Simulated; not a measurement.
Level of theory: DFT PBE, scalar-relativistic, plane waves, PAW. Several structures of HfPb₃ were relaxed, and the powder pattern of one of them was computed from 10° to 70° in 2θ (λ = 1.5406 Å; lines under 1 % are left out).

Cu Kα1 powder pattern (kinematic, no thermal factors).
2θ (°) (relative intensity): 28.48 (100), 40.71 (79), 50.43 (29), 58.94 (14), 66.74 (38)

**Question.** Which structure gives it?
A.

```
Hf Pb
1.0
     0.00000    3.84421    3.84421
     3.84421    0.00000    3.84421
     3.84421    3.84421    0.00000
Hf Pb
1 3
Direct
  0.00000 0.00000 0.00000
  0.50000 0.50000 0.50000
  0.25000 0.25000 0.25000
  0.75000 0.75000 0.75000
```

B.

```
Hf Pb
1.0
     4.79613    0.00000    0.00000
     0.00000    4.79613    0.00000
     0.00000    0.00000    4.79613
Hf Pb
1 3
Direct
  0.00000 0.00000 0.00000
  0.00000 0.50000 0.50000
  0.50000 0.00000 0.50000
  0.50000 0.50000 0.00000
```

C.

```
Hf Pb
1.0
    -3.13163    3.13163    3.13163
     3.13163   -3.13163    3.13163
     3.13163    3.13163   -3.13163
Hf Pb
1 3
Cartesian
  0.0000 0.0000 0.0000
  3.1316 0.0000 0.0000
  0.0000 3.1316 0.0000
  0.0000 0.0000 3.1316
```

**Answer.** C. Its strongest line, at 2θ = 28.48°, has d = λ/(2 sin θ) = 3.132 Å and is the (2 0 0) reflection of the conventional Im-3m cell with a = 6.263 Å. The others have their strongest lines at 32.9° (A); 32.3° (B).

The cells needn't be stable.
